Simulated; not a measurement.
# LiTaO₃ at a changed volume — ¹⁸¹Ta nuclear quadrupole resonance

Cell: a structure deposited in the COD, relaxed with PBE at fixed cell and then changed (volume scaled by 0.96, ions relaxed).

Space group R3c:H (No. 161); a = 5.0836, c = 13.5944 Å, γ = 120.00°.

| site | Wyckoff | site symmetry | x | y | z |
| --- | --- | --- | --- | --- | --- |
| Li | 6a | 3. | 0.0000 | 0.0000 | 0.7110 |
| Ta | 6a | 3. | 0.0000 | 0.0000 | 0.9949 |
| O | 18b | 1 | 0.6792 | 0.7052 | 0.5928 |

One atom of each set is listed; the run and its k-mesh use a cell of 10 atoms with edges of 5.40, 5.40, 5.40 Å.

Method: Kohn–Sham DFT, PBE, plane waves and PAW, scalar-relativistic, 420 eV cutoff, Γ-centred 7×7×7 k-points, Fermi–Dirac smearing 0.02 eV.

¹⁸¹Ta: I = 7/2, Q = 3170 mb (year-2017 value). Static lattice, zero field.

Problem. The simulated lines lie at 35.8, 71.5, 107.3 MHz. What are |C_Q|, η and |V_zz| at Ta?

Solution. For I = 7/2 and η = 0 the lines are |C_Q|/14 times 1, 2 and 3; η shifts the lowest up most. Here |C_Q| = 501 MHz, η = 0.00 and |V_zz| = 6.53 × 10²¹ V/m². The calculation gives V_zz positive; the lines don't show the sign. The site has 6 O at 1.91–2.06 Å.

An axis of threefold or higher order runs through Ta, so V_zz lies along it and η is zero.

Without spin–orbit coupling the gradients at and beside Ta can be off by some per cent, at some sites by more. With these PAW files V_zz is typically within 2 to 3 % of all-electron values, but misses above 10 % occur on Ta. At this changed cell the PBE pressure is 9 GPa.

Timing: the run behind this (10 atoms in its input) took 9.3 s (wall time) on 4 threads of Intel Xeon 6975P-C (Granite Rapids), with a peak memory of 0.61 GiB. Launch command: `dft run input.yaml --threads 4 --pin off --max-ram 8192MiB --backend cpu --events-out ev --progress --plain --runs-dir out`. The host was shared, so the time is rough. The program was a development build.
